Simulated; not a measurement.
CdI2-type NiO2

Level of theory: DFT, PBE, scalar-relativistic, collinear spin; plane waves to 420 eV with PAW datasets, Γ-centred 14×14×6 mesh, 0.05 eV Gaussian smearing. The datasets are the program's generated set soft_2.

```
CELL_PARAMETERS angstrom
2.82123 0.00000 0.00000
-1.41061 2.44326 0.00000
0.00000 0.00000 5.35451
ATOMIC_POSITIONS crystal
Ni 0.00000 0.00000 0.00000
O 0.33333 0.66667 0.17592
O 0.66667 0.33333 0.82408
```

The start was a prototype's sites filled with these elements. The Crystallography Open Database lists the compound in space group C2/m, so this is a trial structure.

Magnetic state: non-magnetic, site spin moments none.

The cell above was scaled in volume, and shape and atoms were relaxed at each volume within its symmetry. Energies are counted from the cell above.

The cell is relaxed to zero pressure at this level.

| V (Å³/atom) | ΔE (meV/atom) | P (GPa) | gap on the mesh (eV) |
| --- | --- | --- | --- |
| 11.63 | 0.6 | 0.42 | 1.07 |
| 11.81 | 0.3 | 0.21 | 1.09 |
| 12.06 | 0.1 | 0.20 | 1.12 |
| 12.30 | 0.0 | 0.00 | 1.14 |
| 12.55 | 0.0 | -0.03 | 1.16 |
| 12.79 | 0.0 | -0.07 | 1.17 |
| 13.16 | 0.2 | -0.10 | 1.20 |
| 13.53 | 0.4 | -0.14 | 1.21 |

(1) Can a bulk modulus be trusted from these points?

Answer:

(1) No. The energies are smooth (scatter 0.01 meV/atom), but the fit's B0′ of 18.6 is out of the usual range: the curve is too flat or too lopsided over this range, as for soft or weakly bound crystals, and a third-order form can't fix it.

The fit puts its minimum at 12.45 Å³/atom, 1.2 % over the cell above, so zero pressure fixes the volume only loosely here.

Kohn–Sham gaps of semilocal functionals lie under measured ones, often by a third or more. The structure is built of weakly bound layers, and this functional has no dispersion term, so their spacing and all that hangs on it (volume, the soft elastic constants, low modes, dielectric constants) are poorly given.

Cost: 8 of the runs behind this (inputs of 3 atoms) took 24 to 49 s of wall time each (median 41 s), on 2 threads of Arm Neoverse V2. Launch command: `dft run input.yaml --threads 2 --pin off --max-ram 2662MiB --backend cpu --events-out ev --progress --plain --runs-dir out`. The hosts were shared, so the times are rough. The program was a development build.
